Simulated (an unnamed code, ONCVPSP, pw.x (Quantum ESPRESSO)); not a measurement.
# From atom to crystal: ONCV potential for germanium

ONCVPSP 4.0.1.1 (patched build) input, shortened (lines: element, Z, core and valence counts, functional; n l f; lmax; l rc ep ncon nbas qcut; lloc lpopt rc5 dvloc0; l nproj debl; icmod fcfact rcfact), PBE, scalar-relativistic:

```
  Ge 32.00    6    2        4      upf
    1    0    2.00
    2    0    2.00
    2    1    6.00
    3    0    2.00
    3    1    6.00
    3    2   10.00
    4    0    2.00
    4    1    1.50
    2
    0    1.90    0.00    4    9    2.70
    1    2.15    0.00    3    8    3.40
    2    2.35    0.10    4    8    4.40
    4    4    1.60    0.00
    0    2    3.50
    1    2    2.40
    2    2    2.80
    3    1.50    1.45
```

Crystal test: diamond Ge in pw.x 7.5, no spin, 8³ k-points, Fermi–Dirac smearing 0.01 Ry, cutoffs 155/620 Ry. The reference is all-electron LAPW (unnamed code) with the same functional, mesh and smearing; V0 and B0 come from Birch–Murnaghan fits to the pressures at five volumes. Errors are pseudo minus all-electron; Δ is the rms difference of the E(V) curves that follow from these fits, minima aligned, over ±6 % about the mean V0. Mesh and smearing are coarse, so the numbers serve the comparison and aren't converged zero-temperature values; the lattice is a test structure that the element need not adopt.

| V (Å³/atom) | P all-electron (GPa) | P pseudo (GPa) |
| --- | --- | --- |
| 22.753 | 3.34 | 3.86 |
| 23.352 | 1.55 | 2.02 |
| 23.951 | 0.00 | 0.41 |
| 24.550 | -1.34 | -0.99 |
| 25.149 | -2.50 | -2.20 |

All-electron: a0 = 5.765 Å (V0 = 23.95 Å³/atom), B0 = 57.6 GPa.

Pseudopotential: mean pressure error (GPa): +0.41; a0 (Å): 5.778; a0 error (%): +0.23; B0 error (%): +0.5; Δ (meV/atom): 2.1.

At the middle volume, how do free energy and pressure move when the wave cutoff is lowered (ecutrho kept at four times it)?

```json
{"cutoff (Ry)": "70", "shift of F (meV/atom)": "+68.6", "shift of P (GPa)": "-0.72"}
{"cutoff (Ry)": "93", "shift of F (meV/atom)": "+46.6", "shift of P (GPa)": "-0.13"}
{"cutoff (Ry)": "124", "shift of F (meV/atom)": "+9.7", "shift of P (GPa)": "-0.63"}
```

The run at the middle volume (29 k-points, 7 iterations) took about 85 s on one core of a shared host (Neoverse-N1, 64 threads, 124 GiB, load 57).
